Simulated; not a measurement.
## Nb started on a Si site and an O vacancy, 3.55 Å apart on the ideal sites in α-quartz SiO2, 71 atoms, charge 0

All numbers come from an electronic-structure code (PAW, plane waves, no spin–orbit coupling) at the single k point (¼, ¼, ¼) without its symmetry partners. The atoms were relaxed with PBEsol in a fixed cell; other functionals are single points on those atoms unless said otherwise. The valence top and gap of the host come from its small cell on a dense mesh, with the band extrema sought between the mesh points, lined up by the mean potential, PBEsol gap 5.72 eV, r²SCAN gap 6.49 eV.

Cell: a = 9.902 Å, b = 9.902 Å, c = 10.886 Å, α = 90.00°, β = 90.00°, γ = 120.00°.

Nearest atoms after relaxation, from the placed atom (for vacancies from the middle of the vacant sites): O at 1.87 Å, O at 1.89 Å, O at 1.90 Å, O at 1.90 Å, Si at 3.26 Å, Si at 3.26 Å, Si at 3.26 Å, Si at 3.41 Å.

Chemical potentials μ are those of reference phases of the elements at zero temperature by the same functional (the usual solids, diamond for C, grey Sn, and the molecules H2, N2, O2, F2, Cl2, Br2 and S8).

```tsv
functional	E(defect) − E(host) − Σ nμ + q·E_VBM (eV)	monopole (eV)	alignment (eV)	formation energy at E_F = VBM (eV)	moment (μB)	wall time, shared host
PBEsol	8.38	0.00	0.00	8.38	1.0	64 s on NVIDIA H100 (relaxation)
r²SCAN	8.57	0.00	0.00	8.57	1.0	25 s on NVIDIA H100
```

r²SCAN one-electron levels near the gap (the ten most localised at most), from the host's valence top:

```csv
level (eV),spin,filling,atoms sharing it,element of the atom with most weight
-0.07,up,1.00,28.3,spread
0.66,up,1.00,8.5,Si
0.68,down,1.00,8.3,Si
4.34,up,1.00,2.4,Nb
5.66,up,0.00,2.4,Nb
6.05,down,0.00,2.4,Nb
6.38,up,0.00,2.6,Nb
6.38,down,0.00,2.6,Nb
6.67,down,0.00,2.6,Nb
6.75,up,0.00,2.8,Nb
```

All elements are taken at their own reference at once; growth conditions shift these energies, within the limits that competing phases set.

One k point and a cell of this size can leave errors of several tenths of an eV in such numbers.
